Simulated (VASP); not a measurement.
# BP: G0W0 on PBE, by tags set and frequency points

BP, F-43m (no. 216), 2 atoms in the cell. PBE, GW; PAW potentials P_GW, B_GW (PBE set).

| Tags set | Frequency points | Quasiparticle gap on the mesh (eV) | Gap of the starting point on the mesh (eV) | Quasiparticle gap at the zone centre (eV) | Starting gap at the zone centre (eV) | Correction of the gap between the band edges on the mesh (eV) | Time (s) |
|---|---|---|---|---|---|---|---|
| NOMEGA = 48, OMEGAMAX left out | 48 | 1.96 | 1.32 | 4.28 | 3.39 | 0.64 | 12 |
| NOMEGA = 48, OMEGAMAX = 30 | 48 | 1.98 | 1.32 | 4.30 | 3.39 | 0.66 | 11 |
| NOMEGA = 96, OMEGAMAX left out | 96 | 1.95 | 1.32 | 4.27 | 3.39 | 0.63 | 12 |
| NOMEGA = 96, OMEGAMAX = 30 | 96 | 1.95 | 1.32 | 4.27 | 3.39 | 0.64 | 12 |
| NOMEGA = 96, OMEGAMAX = 20 | 96 | 1.95 | 1.32 | 4.27 | 3.39 | 0.63 | 12 |
| NOMEGA = 96, OMEGAMAX = 60 | 96 | 1.98 | 1.32 | 4.30 | 3.39 | 0.66 | 12 |
| NOMEGA = 200, OMEGAMAX left out | 200 | 1.95 | 1.32 | 4.28 | 3.39 | 0.64 | 13 |
| NOMEGA = 200, OMEGAMAX = 30 | 200 | 1.95 | 1.32 | 4.27 | 3.39 | 0.63 | 13 |

Limits: the gaps are those between levels on the mesh, so a band edge that lies off it isn't seen.

## Input of the first row

INCAR.step1:
```
ALGO     = Normal         # electronic algorithm
EDIFF    = 1E-8           # SCF threshold, eV
ENCUT    = 400            # plane-wave cutoff, eV
GGA      = PE             # functional
ISMEAR   = 0              # smearing method
KPAR     = 4            
LASPH    = True           # aspherical terms in the spheres
LCHARG   = False          # write CHGCAR
LREAL    = False          # projectors in reciprocal space
LWAVE    = True           # write WAVECAR
NELM     = 150            # most SCF steps
PREC     = Accurate       # precision mode
SIGMA    = 0.05           # smearing width, eV
```

INCAR.step2, as INCAR.step1 but for:
```
- ALGO = Normal
- NELM = 150
+ ALGO = Exact
+ ISTART = 1
+ LOPTICS = True
+ NBANDS = 108
+ NELM = 1
```

INCAR.step3, as INCAR.step2 but for:
```
- ALGO = Exact
- EDIFF = 1E-8
- LOPTICS = True
- LWAVE = True
- NELM = 1
+ ALGO = EVGW0
+ ENCUTGW = 160
+ LWAVE = False
+ NBANDSGW = 8
+ NELMGW = 1
+ NOMEGA = 48
+ PRECFOCK = Fast
```

KPOINTS:
```
k-points
0
Gamma
  4 4 4
```

POSCAR:
```
BP
1.0
    0.0000000000      2.2690000000      2.2690000000
    2.2690000000      0.0000000000      2.2690000000
    2.2690000000      2.2690000000      0.0000000000
P B
1 1
Direct
    0.7500000000      0.7500000000      0.7500000000
    0.0000000000      0.0000000000      0.0000000000
```

Commands (each step's output is kept before the next begins):
```
cat potpaw_PBE.64/P_GW/POTCAR potpaw_PBE.64/B_GW/POTCAR > POTCAR
cp INCAR.step1 INCAR
mpirun -np 4 vasp_std > vasp.out
cp INCAR.step2 INCAR
mpirun -np 4 vasp_std > vasp.out
cp INCAR.step3 INCAR
mpirun -np 4 vasp_std > vasp.out
```

Changes of the last row against the first:
```
(step 3)
- NOMEGA = 48
+ NOMEGA = 200
+ OMEGAMAX = 30
```

VASP 6.6.1 took 12 s on 4 cores (AMD EPYC 9R45 (Zen 5)), a shared host.
